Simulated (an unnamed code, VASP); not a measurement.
MoS2: VASP beside the unnamed code

```
S Mo
1.0
     3.14055    0.00000    0.00000
    -1.57028    2.71980    0.00000
     0.00000    0.00000   25.47277
S Mo
2 1
Cartesian
  1.5703 0.9066 14.6637
  1.5703 0.9066 17.8054
  -1.5703 2.7198 16.2457
```

Alike in both runs: task single point; functional PBEsol; k mesh 12 × 12 × 1; occupations gaussian, width 0.04 eV; no spin polarisation.

```csv
,VASP,unnamed code
version,VASP 6.6.1,unnamed code
potentials or method,"VASP PAW PBE potentials, release 64 (S, Mo_sv)","scalar-relativistic, plane waves, PAW"
plane-wave cutoff (eV),520,420
valence electrons in the cell,26,26
```

The unnamed code gave:

- gap on the k mesh at the Fermi level (eV): 1.83
- least direct gap on the mesh (eV): 1.83
- rms of the force components (eV/Å): 0.179

Estimate VASP's values.

gap on the k mesh at the Fermi level (eV): 1.83; least direct gap on the mesh (eV): 1.83; rms of the force components (eV/Å): 0.178.

With one functional, cell and mesh, what is left measures potentials, basis and numerics. The unnamed code warned: «xc_potential_rough_in_thin_density».

Caveats: the PAW data sets were made with another functional, which shifts forces and pressure a little (VASP).

Time and hardware:

|  | VASP | unnamed code |
| --- | --- | --- |
| wall time | not given | 5 s |
| run on | 1 core | 2 threads |
| processor | Intel Xeon 6975P-C (Granite Rapids) | Arm Neoverse V2 |
| launch command | `mpirun -np 1 vasp_std > vasp.out` | `dft run input.yaml --threads 2 --pin off --max-ram 5120MiB --backend cpu --events-out ev --progress --plain --runs-dir out` |

Each time is that of a single run on a host shared with other jobs, which can slow it. A run may also have computed things that aren't shown. The unnamed code was a development build. These times show the scale of the cost.
